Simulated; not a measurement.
The calculation used an electronic-structure code, DFT PBE, scalar-relativistic, plane waves, PAW. Settings: cutoff 420 eV, Γ-centred meshes spaced at most about 0.3 Å⁻¹, and about 0.25 Å⁻¹ or finer for metals (2π included), Gaussian smearing. No spin polarisation.

All energies are static (0 K, no zero-point motion).

Compare these two cells of Co2Si6Ni, each relaxed at this level.

A.

```
Co Si Ni
1.0
     3.79374    0.00000    0.00000
    -1.89687    3.28547    0.00000
     0.00000    0.00000    9.34271
Co Si Ni
2 6 1
Direct
  0.66667 0.33333 0.83232
  0.33333 0.66667 0.16768
  0.00000 0.00000 0.75502
  0.33333 0.66667 0.41231
  0.66667 0.33333 0.08125
  0.66667 0.33333 0.58769
  0.00000 0.00000 0.24498
  0.33333 0.66667 0.91875
  0.00000 0.00000 0.50000
```

B.

```
Co Si Ni
1.0
    -1.89927    1.89927    8.06968
     1.89927   -1.89927    8.06968
     1.89927    1.89927   -8.06968
Co Si Ni
2 6 1
Direct
  0.83411 0.83411 0.00000
  0.16589 0.16589 0.00000
  0.91462 0.41462 0.50000
  0.58538 0.08538 0.50000
  0.25000 0.75000 0.50000
  0.08538 0.58538 0.50000
  0.75000 0.25000 0.50000
  0.41462 0.91462 0.50000
  0.50000 0.50000 0.00000
```

**Question.** Which placement of the atoms is lower in energy, and by how much?

**Answer.** They are level within the accuracy (1 meV/atom apart, with B the lower in these runs). The two share one framework of sites and differ in which element sits where. A has space group P-3m1 (No. 164), 12.9 Å³/atom and no gap on its mesh; B has space group I4/mmm (No. 139), 12.9 Å³/atom and no gap. Counting Si atoms around Co and Ni (those within 1.25 times the shortest such distance or 1.15 times the sum of covalent radii), A and B both have Co 8, Ni 8. Both come from invented guesses. Shaken at random and relaxed again, A came back. Shaken at random and relaxed again, B came back. Checks on B: no imaginary mode at Γ (other wave vectors untested).

The k mesh leaves some 4 meV/atom of noise in the energy of each metallic cell.
